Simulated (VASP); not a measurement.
# H₂O₂, intrinsic reaction coordinate: which settings are enough?

H₂O₂, molecule in box, 4 atoms in the cell. PBE, intrinsic reaction coordinate; PAW potentials O, H (PBE set). VASP 6.6.1.

Wanted: irc energy at probe within 0.005 eV.

Path: H2O2 torsion over the trans form.

Irc energy at probe: «no result» marks runs that were set aside.

The series start from Speed IRC_VNORM0 (Å/fs): 0.01; Tolerance IRC_DELTA0 (Å): default; Electronic threshold EDIFF (eV): 1e-6; Rising steps before the stop: 8. Each series keeps the choices made before it, and each single choice may use up half of a tolerance. Times cover all steps of a run.

## Speed IRC_VNORM0 (Å/fs)

| Speed IRC_VNORM0 (Å/fs) | Irc energy at probe, largest deviation (eV) | Time (s) |
|---|---|---|
| 0.03 | 0.0010 | 475 |
| 0.01 | 0.0003 | 468 |
| 0.005 | 0.0002 | 489 |
| 0.002 (reference) | 0.0000 | 564 |

Chosen: 0.03, the loosest value from which every tighter one stays within half of the tolerance.

## Tolerance IRC_DELTA0 (Å)

| Tolerance IRC_DELTA0 (Å) | Irc energy at probe, largest deviation (eV) |
|---|---|
| 0.01 | 0.0001 |
| default | 0.0000 |
| 0.0005 (reference) | 0.0000 |

Chosen: 0.01.

## Electronic threshold EDIFF (eV)

| Electronic threshold EDIFF (eV) | Irc energy at probe, largest deviation (eV) |
|---|---|
| 0.0001 | 0.0003 |
| 1e-5 | 0.0000 |
| 1e-6 | 0.0000 |
| 1e-7 (reference) | 0.0000 |

Chosen: 0.0001.

## Rising steps before the stop

| Rising steps before the stop | Irc energy at probe, largest deviation (eV) |
|---|---|
| 8 | 0.0000 |
| 3 | no result |
| 20 | 0.0000 |

Chosen: 8.

A joint check of all choices isn't shown.

## The input

INCAR.step1:
```
PREC = Normal
ENCUT = 400
EDIFF = 1E-7
ISMEAR = 0
SIGMA = 0.01
ISYM = 0
LREAL = False
LASPH = True
NELM = 100
ALGO = Normal
LWAVE = False
LCHARG = False
IBRION = 2
NSW = 100
ISIF = 2
EDIFFG = -0.005
POTIM = 0.5
```

INCAR.step2:
```
PREC = Normal
ENCUT = 400
EDIFF = 1E-7
ISMEAR = 0
SIGMA = 0.01
ISYM = 0
LREAL = False
LASPH = True
NELM = 100
ALGO = Normal
LWAVE = False
LCHARG = False
IBRION = 5
NFREE = 2
POTIM = 0.015
NSW = 1
```

INCAR.step3:
```
PREC = Normal
ENCUT = 400
EDIFF = 1E-8
ISMEAR = 0
SIGMA = 0.01
ISYM = 0
LREAL = False
LASPH = True
NELM = 100
ALGO = Normal
LWAVE = False
LCHARG = False
IBRION = 44
NSW = 600
EDIFFG = -0.005
```

INCAR.step4:
```
PREC = Normal
ENCUT = 400
EDIFF = 1E-4
ISMEAR = 0
SIGMA = 0.01
ISYM = 0
LREAL = False
LASPH = True
NELM = 100
ALGO = Normal
LWAVE = False
LCHARG = False
IBRION = 40
IRC_DIRECTION = -1
IRC_STOP = 8
IRC_VNORM0 = 0.03
NSW = 900
ISIF = 2
IRC_DELTA0 = 0.01
```

INCAR.step5, as INCAR.step4 but for:
```
- IRC_DIRECTION = -1
+ IRC_DIRECTION = 1
```

KPOINTS:
```
k-points
0
Gamma
  1 1 1
```

POSCAR.step1:
```
HO
1.0
    8.0000000000      0.0000000000      0.0000000000
    0.0000000000      8.5000000000      0.0000000000
    0.0000000000      0.0000000000      9.0000000000
O H
2 2
Direct
    0.5000000000      0.5863597647      0.4872189687
    0.5000000000      0.4136402353      0.4872189687
    0.6049433750      0.6036178824      0.5399690798
    0.3950566250      0.3963821176      0.5399690798
```

POSCAR.step2:
```
HO
1.0
    8.0000000000      0.0000000000      0.0000000000
    0.0000000000      8.5000000000      0.0000000000
    0.0000000000      0.0000000000      9.0000000000
O H
2 2
Direct
    0.5000000000      0.5863597647      0.5135940243
    0.5000000000      0.4136402353      0.5135940243
    0.6049433750      0.6036178824      0.5663441354
    0.3950566250      0.3963821176      0.4608439132
```

POSCAR.step3:
```
HO
1.0
    8.0000000000      0.0000000000      0.0000000000
    0.0000000000      8.5000000000      0.0000000000
    0.0000000000      0.0000000000      9.0000000000
O H
2 2
Direct
    0.5000000000      0.5863597647      0.5135940243
    0.5000000000      0.4136402353      0.5135940243
    0.6049433750      0.6036178824      0.5663441354
    0.3950566250      0.3963821176      0.4608439132

    0.0180803458      0.0001585025     -0.0373188403
    0.0191013487     -0.0001649352     -0.0365379069
   -0.3510087262      0.0012157833      0.6151760832
   -0.3473101208     -0.0010968702      0.6118044886
```

POSCAR.step4:
```
HO                                      
   1.00000000000000     
     8.0000000000000000    0.0000000000000000    0.0000000000000000
     0.0000000000000000    8.5000000000000000    0.0000000000000000
     0.0000000000000000    0.0000000000000000    9.0000000000000000
  O               H             
     2     2
Direct
     0.4999050847950131    0.5871031157626597    0.5134853987764859
     0.5001399370301128    0.4128945384684394    0.5136292178128873
     0.6046731394293702    0.6037955534426213    0.5671885984106846
     0.3944228122297170    0.3962069298770162    0.4614046804173631
 
  0.28200680E-01  0.65202090E-03 -0.44485479E-01
  0.20557560E-01 -0.44057842E-03 -0.48506436E-01
 -0.35499577E+00  0.63540733E-03  0.61205404E+00
 -0.34300784E+00 -0.73639259E-03  0.61332063E+00
```

Commands (each step's output is kept before the next begins):
```
cat potpaw_PBE.64/O/POTCAR potpaw_PBE.64/H/POTCAR > POTCAR
cp INCAR.step1 INCAR
cp POSCAR.step1 POSCAR
mpirun -np 4 vasp_gam > vasp.out
cp INCAR.step2 INCAR
cp POSCAR.step2 POSCAR
mpirun -np 4 vasp_gam > vasp.out
# the block under the positions in POSCAR is the starting axis: the most unstable mode of the Hessian, divided by the root of the mass
cp INCAR.step3 INCAR
cp POSCAR.step3 POSCAR
mpirun -np 4 vasp_gam > vasp.out
# POSCAR is the CONTCAR of the converged dimer run, with its unstable direction
cp INCAR.step4 INCAR
cp POSCAR.step4 POSCAR
mpirun -np 4 vasp_gam > vasp.out
# POSCAR is the CONTCAR of the converged dimer run, with its unstable direction
cp INCAR.step5 INCAR
mpirun -np 4 vasp_gam > vasp.out
```

The chosen input took VASP 6.6.1 267 s on 4 cores (Intel Xeon Platinum 8488C (Sapphire Rapids)), a shared host.
